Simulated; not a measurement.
**EuS (rocksalt): a single-point run**

The task is a single-point run on EuS (rocksalt). The structure is shown as the input types it.

Computed with an electronic-structure code (DFT PBEsol+U, scalar-relativistic, plane waves, PAW, unless a step's input says otherwise).

1 further run of the same task is left out (set aside as unsound or not needed).

**1. The starting structure**

Symmetry: Fm-3m, No. 225, cubic system. The conventional cell has a = 5.957 Å, b = 5.957 Å, c = 5.957 Å, α = 90.00°, β = 90.00°, γ = 90.00°. Eu (site symmetry m-3m) is surrounded by 6 S at 2.98 Å. S (site symmetry m-3m) is surrounded by 6 Eu at 2.98 Å.

Coordinates:

```cif
data_structure
_symmetry_space_group_name_H-M 'Fm-3m'
_symmetry_Int_Tables_number 225
_cell_length_a 5.9570
_cell_length_b 5.9570
_cell_length_c 5.9570
_cell_angle_alpha 90.000
_cell_angle_beta 90.000
_cell_angle_gamma 90.000
_cell_volume 211.39
loop_
_atom_site_label
_atom_site_type_symbol
_atom_site_symmetry_multiplicity
_atom_site_Wyckoff_symbol
_atom_site_fract_x
_atom_site_fract_y
_atom_site_fract_z
_atom_site_occupancy
Eu1 Eu 4 b 0.50000 0.00000 0.00000 1
S1 S 4 a 0.00000 0.00000 0.00000 1
```

**2. The run**

input.yaml reads:

```yaml
crystal:
  lattice:
    - [0.0, 2.978501867, 2.978501867]
    - [2.978501867, 0.0, 2.978501867]
    - [2.978501867, 2.978501867, 0.0]
  atoms:
    - { symbol: Eu, position: [0.5, 0.5, 0.5], spin: 7.0 }
    - { symbol: S, position: [0.0, 0.0, 0.0] }
basis:
  ecutwfc: 420
  ecutrho_ratio: 4
kpoints:
  mp_grid: { grid: [1, 1, 1] }
hamiltonian:
  xc: pbesol
  hubbard: { sites: [{ species: Eu, l: f, u_eff: 6.0 }] }
scf:
  occupations: { method: gaussian, width: 0.05 }
  max_iter: 100
output:
  forces: true
  stress: true
magnetization:
  spin_polarized: true
```

Started as:

```bash
$ dft run input.yaml --threads 4 --pin off --max-ram 9216MiB --backend cpu --events-out ev --progress --plain --runs-dir out
```

Q: Will this input give a usable result? If not, why, and what should change?

This run ends as converged, with warnings (stability check not made, symmetry narrowed by open shell). It gives a pressure of 30 GPa, which is large; a structure far from rest gives such values too, whatever the setting.

In the input, kpoints.mp_grid.grid is [1, 1, 1]. The zone is sampled at a single point, which suits only large cells or molecules.

Run again and compare: set kpoints.mp_grid.grid to [8, 8, 8].

Time and hardware: of two timed runs behind this (inputs of 2 atoms), the shorter needed 0.97 s of wall time and the longer 1.6 s, on 4 threads of Arm Neoverse V1. Of these: PBEsol+U single point, 1.6 s. The hosts were shared, and the program was a development build.
